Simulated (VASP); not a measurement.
## RbCl (rocksalt), r²SCAN single-point calculation: the unnamed code's output and VASP's

```
Rb Cl
1.0
     0.00000    3.30581    3.30581
     3.30581    0.00000    3.30581
     3.30581    3.30581    0.00000
Rb Cl
1 1
Direct
  0.00000 0.00000 0.00000
  0.50000 0.50000 0.50000
```

The unnamed code printed

```
SCF 1 converged in 6 iterations: F = -4365.964710 eV  dr2 = 4.89e-9
  greatest PAW one-centre occupation: 0.973 electrons in one spin orbital (limit 2), on the Rb atom at site 0 (counted from 0), in its partial waves of l = 0
NSCF: frozen V_eff on 6 k-points
SCF converged after 6 iterations
Free energy (F): -4365.964710 eV
Harris-Foulkes:  -4365.964710 eV  (|F-HF|=3.75e-9)
Internal energy: -4365.964710 eV  (E = F + TS)
E sigma→0 (E₀):  -4365.964710 eV
Fermi energy:    0.493514 eV
--- Per-component energies (eV) ---
  E_band       = -117.910944
  E_kinetic    = 354.852880
  E_local      = -813.716368  (includes V_loc(G=0)·N_el)
  E_nonlocal   = 200.379887
  E_hartree    = 222.531923
  E_xc         = -229.803228
  E_vxc        = -287.219305  (∫ρ·V_xc dr)
  E_paw        = -3301.347330  (= ΣΔE_a)
  E_vpaw       = -32.835439  (= ΣTr[D̂ρ^β])
  E_aug_tail   = 0.000036  (compensation charges beyond the density's cutoff)
  E_vtau       = 15.564765  (kinetic-family band-sum trace: ∫τ·v_τ [+ j·A + Jᵃ·Aᵃ] dr)
  E_ewald      = -798.579176
  E_core_change = -0.283334  (= ΣΔE_core)
  E_smearing   = -0.000000  (= −TS)
  E_closure    = 0.000000  (closes the sum)
  Σ components = -4365.964710   (vs F -4365.964710, Δ=0.00e0)
--- Forces (eV/Å), atoms counted from 1 ---
  atom   1  Rb    -0.00000000     0.00000000    -0.00000000
  atom   2  Cl     0.00000000    -0.00000000     0.00000000
  max |Σ_I F_I| component: 1.44e-29 eV/Å
--- Stress (GPa, compression-positive) ---
        0.024042       0.000000      -0.000000
        0.000000       0.024042      -0.000000
       -0.000000      -0.000000       0.024042
  P = ⅓ Tr σ = 0.0240 GPa (0.240 kbar)
--- Band table (eV; the first three rows and the last of 16) ---
  k-point 0: bands = ["-24.2110", "-12.0317", "-7.6961", "-7.6961", "-7.6961", "0.4935", "0.4935", "0.4935", "6.0496", "9.0867", "9.0867", "9.0867"]
  k-point 1: bands = ["-24.2072", "-12.0458", "-7.6988", "-7.6988", "-7.6896", "0.2529", "0.4097", "0.4097", "6.6583", "8.8532", "9.4385", "9.4385"]
  k-point 2: bands = ["-24.1996", "-12.0737", "-7.7039", "-7.7039", "-7.6770", "-0.1538", "0.2504", "0.2504", "7.9604", "8.7950", "10.4163", "10.4163"]
  k-point 15: bands = ["-24.1914", "-12.0084", "-7.9016", "-7.8280", "-7.7111", "0.1520", "0.2055", "0.3147", "7.8619", "9.5148", "10.0799", "11.1632"]
```

Each program uses its own PAW datasets. VASP's cell holds 16 valence electrons and the unnamed code's 16. The unnamed code's stress includes a Pulay correction; VASP's doesn't.

Question: What does VASP give for the same cell and level of theory?

Answer: gap between bands v and c 5.56 eV; least direct gap 5.56 eV; pressure 0.0 GPa.

From OUTCAR

```
k-points           NKPTS =     16   k-points in BZ     NKDIM =     16   number of bands    NBANDS=     15

   NELECT =      16.0000    total number of electrons

   dimension x,y,z NGX =    36 NGY =   36 NGZ =   36
   dimension x,y,z NGXF=    72 NGYF=   72 NGZF=   72

  energy-cutoff  :      520.00
  volume of cell :       72.25
      direct lattice vectors                 reciprocal lattice vectors
     0.000000000  3.305812838  3.305812838    -0.151248732  0.151248732  0.151248732
     3.305812838  0.000000000  3.305812838     0.151248732 -0.151248732  0.151248732
     3.305812838  3.305812838  0.000000000     0.151248732  0.151248732 -0.151248732

 k-points in reciprocal lattice and weights: KPOINTS created by Atomic Simulation Env
   0.00000000  0.00000000  0.00000000       0.005
   0.16666667  0.00000000  0.00000000       0.037
   0.33333333  0.00000000  0.00000000       0.037
   0.50000000  0.00000000  0.00000000       0.019
   0.16666667  0.16666667  0.00000000       0.028
   0.33333333  0.16666667  0.00000000       0.111
   0.50000000  0.16666667  0.00000000       0.111
  -0.33333333  0.16666667  0.00000000       0.111
   ...

 E-fermi :  -2.3021

 k-point     1 :       0.0000    0.0000    0.0000
  band No.  band energies     occupation
      1     -27.0185      2.00000
      2     -14.8817      2.00000
      3     -10.5214      2.00000
      4     -10.5214      2.00000
      5     -10.5214      2.00000
      6      -2.3473      2.00000
      7      -2.3473      2.00000
      8      -2.3473      2.00000
      9       3.2091      0.00000
     10       6.2588      0.00000
     11       6.2588      0.00000
     12       6.2588      0.00000
     13       7.4216      0.00000
     14       7.4216      0.00000
     15      10.0070      0.00000

 k-point     2 :       0.1667    0.0000    0.0000
  band No.  band energies     occupation
      1     -27.0147      2.00000
      2     -14.8956      2.00000
      3     -10.5240      2.00000
      4     -10.5240      2.00000
      5     -10.5151      2.00000
      6      -2.5883      2.00000
      7      -2.4317      2.00000
      8      -2.4317      2.00000
      9       3.8170      0.00000
     10       6.0236      0.00000
     11       6.6123      0.00000
     12       6.6123      0.00000
     13       7.8304      0.00000
     14       7.8304      0.00000
     15      11.1466      0.00000

 k-point     3 :       0.3333    0.0000    0.0000
  band No.  band energies     occupation
      1     -27.0070      2.00000
      2     -14.9233      2.00000
      3     -10.5292      2.00000
      4     -10.5292      2.00000
      5     -10.5031      2.00000
      6      -2.9955      2.00000
      7      -2.5920      2.00000
      8      -2.5920      2.00000
      9       5.1183      0.00000
     10       5.9603      0.00000
     11       7.5921      0.00000
     12       7.5921      0.00000
     13       8.8623      0.00000
     14       8.8623      0.00000
     15      11.2821      0.00000

 k-point     4 :       0.5000    0.0000    0.0000
  band No.  band energies     occupation
      1     -27.0032      2.00000
      2     -14.9369      2.00000
      3     -10.5318      2.00000
      4     -10.5318      2.00000
      5     -10.4972      2.00000
      6      -3.1735      2.00000
      7      -2.6684      2.00000
      8      -2.6684      2.00000
      9       5.8285      0.00000
     10       6.1378      0.00000
     11       8.5092      0.00000
     12       8.5092      0.00000
     13       9.6860      0.00000
     14       9.6860      0.00000
     15      10.5866      0.00000

 k-point     5 :       0.1667    0.1667    0.0000
  band No.  band energies     occupation
      1     -27.0135      2.00000
      2     -14.8930      2.00000
      3     -10.5450      2.00000
      4     -10.5450      2.00000
      5     -10.5002      2.00000
      6      -2.7027      2.00000
      7      -2.3862      2.00000
      8      -2.3862      2.00000
      9       3.9327      0.00000
     10       5.5382      0.00000
     11       6.9812      0.00000
     12       6.9812      0.00000
     13       7.6573      0.00000
     14       8.1878      0.00000
     15      11.4304      0.00000

 k-point     6 :       0.3333    0.1667    0.0000
  band No.  band energies     occupation
      1     -27.0072      2.00000
      2     -14.9013      2.00000
      3     -10.5596      2.00000
      4     -10.5571      2.00000
      5     -10.5278      2.00000
      6      -2.8997      2.00000
      7      -2.5247      2.00000
      8      -2.4808      2.00000
      9       4.9150      0.00000
     10       5.3389      0.00000
     11       7.7363      0.00000
     12       7.9439      0.00000
     13       8.2537      0.00000
     14       8.8348      0.00000
     15      11.3161      0.00000

 ...

  Total        0.0094732      0.0094732      0.0094732     -0.0000000     -0.0000000     -0.0000000
  in kB        0.2100593      0.2100593      0.2100593     -0.0000000     -0.0000000     -0.0000000
  external PRESSURE =       0.2100593 kB  Pullay stress =       0.0000000 kB

 POSITION                                       TOTAL-FORCE (eV/Angst)
 -----------------------------------------------------------------------------------
      0.00000      0.00000      0.00000        -0.000000     -0.000000      0.000000
      3.30581      3.30581      3.30581         0.000000      0.000000     -0.000000
 -----------------------------------------------------------------------------------
    total drift:                                0.000000      0.000000      0.000000

  FREE ENERGIE OF THE ION-ELECTRON SYSTEM (eV)
  ---------------------------------------------------
  free  energy   TOTEN  =       -24.3853476295 eV

  energy  without entropy=      -24.3853476295  energy(sigma->0) =      -24.38534763
```

Cost: the r2SCAN single point behind this (2 atoms in its input) took 71 s on one MPI rank of Intel Xeon Platinum 8488C. Launch command: `mpirun -np 1 vasp_std`. The host was shared, so the time is rough.
